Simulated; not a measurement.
The computed numbers are results of PBE, scalar-relativistic (no spin polarisation) in a plane-wave PAW code at 420 eV, 10×10×10 k-mesh, Gaussian smearing of 0.05 eV. The datasets are the program's generated set soft_2.

A crystal of composition XAs, relaxed at this level of theory, gives this pattern between 10° and 80°.

Cu Kα1 powder pattern (kinematic, no thermal factors).
```json
{"2θ (°)": "25.65", "relative intensity": "43"}
{"2θ (°)": "29.70", "relative intensity": "100"}
{"2θ (°)": "42.51", "relative intensity": "77"}
{"2θ (°)": "50.31", "relative intensity": "23"}
{"2θ (°)": "52.72", "relative intensity": "28"}
{"2θ (°)": "61.68", "relative intensity": "13"}
{"2θ (°)": "67.93", "relative intensity": "10"}
{"2θ (°)": "69.94", "relative intensity": "37"}
{"2θ (°)": "77.79", "relative intensity": "28"}
```

Question: Which lattice and cell does the pattern come from?

Answer: Cubic, space group Fm-3m (No. 225), a = 6.010 Å, b = 6.010 Å, c = 6.010 Å, α = 90.00°, β = 90.00°, γ = 90.00°. The line positions fix the lattice at most, not the space group, and lines under 1 % of the strongest aren't listed; this is the group of the computed cell.

The calculation on XAs, where X is one element, gave:

| Item | Value |
| --- | --- |
| Band gap | zero (metallic) |
| Density of states at the Fermi level | 0.77 states/(eV·atom) |
| Bader charges | X 1.70; As -1.70 e |
| f electrons (orthogonalised atomic orbitals) | X 0.57 |
| Formation energy from the elements (0 K, uncorrected) | -1.39 eV/atom |
| Bulk modulus (Birch–Murnaghan) | 100 GPa |
| Pressure derivative B0′ | 4.4 |

Sites: X on 4b, As on 4a.

Question: Which element is X?
A. Pa
B. Th
C. Ac
D. Ra

Answer: B. X is Th, so the compound is ThAs.

The start was a prototype's sites filled with these elements; the Crystallography Open Database holds the compound in this structure.

These numbers lack spin–orbit coupling. The cell is a metal with an odd number of electrons, and spin polarisation wasn't tried.

Run times: 8 of the runs behind this (PBE single point; inputs of 2 atoms) needed 1.8 to 14 s of wall time each (median 2.2 s), on 2 threads (processor not recorded). The program was a development build.
